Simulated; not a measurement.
An input:

```yaml
crystal:
  lattice:
    - [2.3585104281, 0.0, 0.0]
    - [0.0, 2.3585104281, 0.0]
    - [0.0, 0.0, 2.3585104281]
  atoms:
    - { symbol: Co, position: [0.0, 0.0, 0.0], spin: 1.922 }
hamiltonian:
  xc: revpbe
  pseudopotentials:
    kind: paw
    paw:
      Co: "pseudopotentials/Co.paw"
basis:
  ecutwfc: 420
  fft_grid_basis: typed
kpoints:
  mp_grid: { grid: [22, 22, 22], shift: [0, 0, 0] }
magnetization:
  spin_polarized: true
scf:
  occupations: { method: fermi_dirac, width: 0.05 }
```

Output

```
Engine: dft, aarch64-unknown-linux-gnu
Pseudopotentials: kind: paw
Pseudopotential: Co, paw, valence charge 17, recommended cutoff 420 eV (normal) 
Functional definition: revPBE
  parameter kappa = 1.245
  parameter beta = 0.06672455060314922
  exchange = pbe_x(kappa = kappa, mu = beta*pi^2/3)
  correlation = pbe_c(beta = beta)
Crystal: 1 atoms, lattice volume = 13.119 Å³
Basis set: ecut = 420 eV, 251 PW (Γ)
Bands: 14, of which v1, the nominal top of the filled ones, is band 9 counted from 1 (8 counted from 0)
Symmetry: 48 space group operations
Space group: Pm-3m (ITA 221), of the structure as read, at distance tolerance 2.4e-5 Å
Magnetic group: BNS 221.92 (UNI 1594), of the structure as read, at distance tolerance 2.4e-5 Å
k-points: 364 of 10648
Non-local potential: Co, projectors of the file, l = 0: 3, l = 1: 2, l = 2: 3, l = 3: 1
PAW form: soft (Blöchl's): semilocal exchange-correlation on the pseudo side does not see the compensation charge
PAW frozen core: Co, regenerated for the run's functional, and the local potential with it (the file was generated under x = pbe(κ = 0.804, μ = 0.2195149727645171), c = pbe(β = 0.06672455060314922))
PAW one-centre angular grid: Co, 590 points (default); XC on 64 Gauss nodes
Initial density: superposition of atomic densities (chi_scale 0.1, normalization cell)
Starting moments: Σ|m| = 1.922 μB on 1 of 1 site
Initial wavefunctions: pseudopotential atomic-orbital guess
Functional: x = revpbe(κ = 1.245, μ = 0.2195149727645171), c = pbe(β = 0.06672455060314922)
iter 1 solved again at ethr=2.40e-3 eV; its pass at ethr=3.10e-3 eV (dr2=4.08e-1 eV) is discarded
SCF iter   1: F=—  HF=-5128.269236 eV  |F-HF|=—  |Δ(HF+E_count)|=         —  Δρ=9.58e-2 (↑2.20e-2 ↓9.58e-2)  dr2=4.08e-1  dr2_m=4.07e-1  M=2.090 μB ∫|m|=2.128 μB  β_m=0.30  ethr=2.40e-3  ⟨swp⟩=1.0  Hψ=67007  notcnv=0
Mixer restart at iter 1: flushing history
SCF iter   2: F=—  HF=-5128.246762 eV  |F-HF|=—  |Δ(HF+E_count)|=   2.25e-2  Δρ=4.43e-2 (↑3.79e-2 ↓4.43e-2)  dr2=1.26e-2  dr2_m=1.93e-1  M=2.050 μB ∫|m|=2.099 μB  β_m=0.44  ethr=2.40e-3  ⟨swp⟩=2.4  Hψ=15629  notcnv=0
SCF iter   3: F=—  HF=-5128.689536 eV  |F-HF|=—  |Δ(HF+E_count)|=   4.43e-1  Δρ=2.08e-2 (↑7.79e-3 ↓2.08e-2)  dr2=9.63e-3  dr2_m=2.33e-2  M=2.001 μB ∫|m|=2.065 μB  β_m=0.50  ethr=7.39e-5  ⟨swp⟩=2.4  Hψ=24008  notcnv=0  defer=2
SCF iter   4: F=—  HF=-5128.850537 eV  |F-HF|=—  |Δ(HF+E_count)|=   1.61e-1  Δρ=1.09e-2 (↑5.35e-3 ↓1.09e-2)  dr2=2.06e-2  dr2_m=1.76e-3  M=1.945 μB ∫|m|=2.023 μB  β_m=0.75  ethr=5.66e-5  ⟨swp⟩=2.4  Hψ=20093  notcnv=0  defer=229
SCF iter   5: F=—  HF=-5128.883373 eV  |F-HF|=—  |Δ(HF+E_count)|=   3.28e-2  Δρ=3.47e-3 (↑3.47e-3 ↓2.83e-3)  dr2=3.18e-3  dr2_m=6.33e-5  M=1.917 μB ∫|m|=2.004 μB  β_m=0.85  ethr=5.66e-5  ⟨swp⟩=2.1  Hψ=17278  notcnv=0  defer=241
SCF iter   6: F=—  HF=-5128.887073 eV  |F-HF|=—  |Δ(HF+E_count)|=   3.70e-3  Δρ=3.93e-4 (↑3.93e-4 ↓3.82e-4)  dr2=2.06e-6  dr2_m=1.62e-5  M=1.908 μB ∫|m|=1.999 μB  β_m=0.93  ethr=1.87e-5  ⟨swp⟩=2.4  Hψ=19135  notcnv=0  defer=254
SCF iter   7: F=—  HF=-5128.887134 eV  |F-HF|=—  |Δ(HF+E_count)|=   6.06e-5  Δρ=2.09e-4 (↑1.61e-4 ↓2.09e-4)  dr2=1.10e-5  dr2_m=4.31e-7  M=1.907 μB ∫|m|=1.999 μB  β_m=0.96  ethr=1.21e-8  ⟨swp⟩=2.2  Hψ=16968  notcnv=0  defer=254
SCF iter   8: F=—  HF=-5128.887137 eV  |F-HF|=—  |Δ(HF+E_count)|=   2.72e-6  Δρ=2.82e-5 (↑9.24e-6 ↓2.82e-5)  dr2=5.03e-8  dr2_m=3.90e-8  M=1.906 μB ∫|m|=1.999 μB  β_m=0.98  ethr=1.21e-8  ⟨swp⟩=2.0  Hψ=16630  notcnv=0  defer=255
SCF iter   9: F=—  HF=-5128.887137 eV  |F-HF|=—  |Δ(HF+E_count)|=   1.12e-8  Δρ=2.03e-6 (↑1.93e-6 ↓2.03e-6)  dr2=3.40e-12  dr2_m=4.67e-10  M=1.906 μB ∫|m|=1.999 μB  β_m=0.97  ethr=2.96e-10  ⟨swp⟩=1.5  Hψ=11657  notcnv=0  defer=255
SCF iter  10: F=-5128.887137 eV  HF=-5128.887137 eV  |F-HF|=9.28e-11  |Δ(HF+E_count)|=  1.65e-10  Δρ=8.55e-7 (↑3.86e-7 ↓8.55e-7)  dr2=1.11e-10  dr2_m=9.98e-12  M=1.906 μB ∫|m|=1.999 μB  ethr=1.00e-12  ⟨swp⟩=1.1  Hψ=29018  notcnv=0
SCF 1 converged in 10 iterations: F = -5128.887137 eV  dr2 = 1.11e-10
SCF converged after 10 iterations
Magnetization: 1.9064 μB (9.4532 up, 7.5468 down)
Absolute magnetization: 1.9987 μB (∫|ρ↑−ρ↓|, with the PAW one-centre terms)
Spin contamination: 0.0262 ħ² per cell (⟨S²⟩ above its minimum at these occupations)
Per-site moments (μB) at R_I (Å): [(1.9330375029926683, 0.9728855515912499)]
Free energy (F): -5128.887137 eV
Harris-Foulkes:  -5128.887137 eV  (|F-HF|=9.28e-11)
Internal energy: -5128.875452 eV  (E = F + TS)
E sigma→0 (E₀):  -5128.881295 eV
Entropy (-TS):   -0.011684 eV (-11.684 meV/atom)
Fermi energy:    15.186303 eV
--- Per-component energies (eV) ---
  E_band       = -306.335888
  E_kinetic    = 451.858268
  E_local      = -3192.339524  (includes V_loc(G=0)·N_el)
  E_nonlocal   = 457.384763
  E_hartree    = 1336.441571
  E_xc         = -157.676055
  E_vxc        = -203.108374  (∫ρ·V_xc dr)
  E_paw        = -1521.362482  (= ΣΔE_a)
  E_vpaw       = -493.013440  (= ΣTr[D̂ρ^β])
  E_aug_tail   = 0.000056  (compensation charges beyond the density's cutoff)
  E_ewald      = -2503.149096
  E_core_change = -0.032954  (= ΣΔE_core)
  E_smearing   = -0.011684  (= −TS)
  E_closure    = 0.000000  (closes the sum)
  Σ components = -5128.887137   (vs F -5128.887137, Δ=0.00e0)
```

Timing: the run behind this took 5.7 s on 2 threads of Arm Neoverse V1. The host was shared, so the time is rough. The program was a development build.
